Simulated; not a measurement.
**Two states of MnSb**

```yaml
crystal:
  lattice:
    - [5.69187, 2.84593, 2.84593]
    - [2.84593, 5.69187, 2.84593]
    - [2.84593, 2.84593, 5.69187]
  atoms:
    - { symbol: Mn, position: [0.00000, 0.00000, 0.00000] }
    - { symbol: Mn, position: [0.50000, 0.50000, 0.50000] }
    - { symbol: Sb, position: [0.25000, 0.25000, 0.25000] }
    - { symbol: Sb, position: [0.75000, 0.75000, 0.75000] }
```

Single point with PBE. Cutoff 420 eV, PAW datasets, 6×6×6 Γ-centred k mesh, gaussian filling (width 0.0876 eV).

State A: Mn1 up, Mn2 down (collinear spin). State B: Mn1 up, Mn2 up (collinear spin).

Q: Which state is lower, and how do they differ?

A: State B is lower by 139.2 meV an atom at zero smearing; in free energy at this smearing B lies -137.7 meV an atom from A.

```csv
state,free energy (meV/atom),largest moment in a small sphere (μB),net moment (μB/cell),gap on mesh (eV),pressure (GPa),largest force (eV/Å)
A,137.7,3.71,0.00,metal,-3.4,0.00
B,0.0,3.90,7.80,metal,-3.4,0.00
```

Origin: a known structure type with other elements, at an estimated volume, so it need not be a known compound. Caveats: the k mesh is coarse if the cell is a metal.

Of two timed runs behind this (inputs of 4 atoms), the shorter took 42 s of wall time and the longer 47 s, on one thread (processor not recorded). The program was a development build.
